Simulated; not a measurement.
**Structure search for Zr₄F**

Level of theory: DFT PBE, scalar-relativistic, plane waves, PAW. All cells share a 420 eV cutoff and Γ-centred k meshes spaced at most about 0.3 Å⁻¹ (about 0.25 or finer for metals, 2π included). Spin is collinear in cells that carry moments; the others ran without spin or lost their moments.

The zero of energy is the elements' standard structures at the same level (F₂ as a molecule); no fitted shifts are applied.

All energies are static (0 K, no zero-point motion). Larger cells and other orderings weren't all tried, so the list isn't exhaustive. A magnetic state wasn't ruled out in cells without spin, among them I4/mmm at 22.5 Å³/atom, I-43m, Im-3m, P6/mmm, Pm-3m. Another magnetic order may lie lower.

Invented guesses were relaxed alike, and ends that match in structure, energy and magnetic state were merged. ΔE counts from the first row. Coordination counts Zr atoms around F (those within 1.25 times the shortest such distance or 1.15 times the sum of covalent radii, 1.27 where that leaves under three; a plus sign parts nearer from farther groups; the shortest distance is added where it exceeds 1.18 times the sum of covalent radii). The ends were matched against large subsets of the Crystallography Open Database and the Materials Project, so a missing match doesn't prove that a structure is unreported.

| # | reached from | type and space group | atoms | Å³/atom | coordination | ΔE (meV/atom) | gap on mesh (eV) | moments | in databases |
| --- | --- | --- | --- | --- | --- | --- | --- | --- | --- |
| 1 | random cell | I4/mmm (No. 139) | 5 | 22.5 | F 4 | 0 | 0.00 | none | no match |
| 2 | GeF4 type (I-43m) | I-43m (No. 217) | 5 | 22.1 | F 4 | 94 | 0.00 | none | no match |
| 3 | NiHg4 type (Im-3m) | Im-3m (No. 229) | 5 | 21.2 | F 8 | 116 | 0.00 | none | no match |
| 4 | BaGa4 type (I4/mmm) | I4/mmm (No. 139) | 5 | 23.4 | F 8 from 3.1 Å | 208 | 0.00 | parallel, 0.3 μB | no match |
| 5 | random cell | P6/mmm (No. 191) | 5 | 25.4 | F 12 from 3.3 Å | 653 | 0.00 | none | no match |
| 6 | Mn4N type (Pm-3m) | Pm-3m (No. 221) | 5 | 28.0 | F 12+8 from 3.7 Å | 909 | 0.00 | none | no match |

The lowest: Space group I4/mmm (No. 139), tetragonal, a = 6.172 Å, c = 5.915 Å. Zr has 1 F at 2.22 Å and 6 Zr at 2.96–3.14 Å; F is surrounded by 4 Zr at 2.22 Å. Its energy over the elements is +0.08 eV/atom. A positive value: parting into the elements would lower its energy. An observed structure of this formula, if there is one, may be missing.

```cif
data_structure
_symmetry_space_group_name_H-M 'I4/mmm'
_symmetry_Int_Tables_number 139
_cell_length_a 6.1721
_cell_length_b 6.1721
_cell_length_c 5.9147
_cell_angle_alpha 90.000
_cell_angle_beta 90.000
_cell_angle_gamma 90.000
_cell_volume 225.32
loop_
_atom_site_label
_atom_site_type_symbol
_atom_site_symmetry_multiplicity
_atom_site_Wyckoff_symbol
_atom_site_fract_x
_atom_site_fract_y
_atom_site_fract_z
_atom_site_occupancy
Zr1 Zr 8 h 0.24565 0.24565 0.00000 1
F1 F 2 b 0.00000 0.00000 0.50000 1
```

The second: Space group I-43m (No. 217), cubic, a = 6.048 Å. Zr is surrounded by 1 F at 2.26 Å, 1 F at 2.98 Å, 6 Zr at 3.08 Å and 3 Zr at 3.68 Å; around F lie 4 Zr at 2.26 Å. Counting Zr atoms around F, the first and the second both have F 4. Cells relaxed within their symmetry can be saddle points.

```
Zr F
1.0
    -3.02385    3.02385    3.02385
     3.02385   -3.02385    3.02385
     3.02385    3.02385   -3.02385
Zr F
4 1
Direct
  0.43080 0.43080 0.43080
  0.56920 0.00000 0.00000
  0.00000 0.00000 0.56920
  0.00000 0.56920 0.00000
  0.00000 0.00000 0.00000
```

Some candidate types were left out of the draw beforehand, so a known form may be missing.
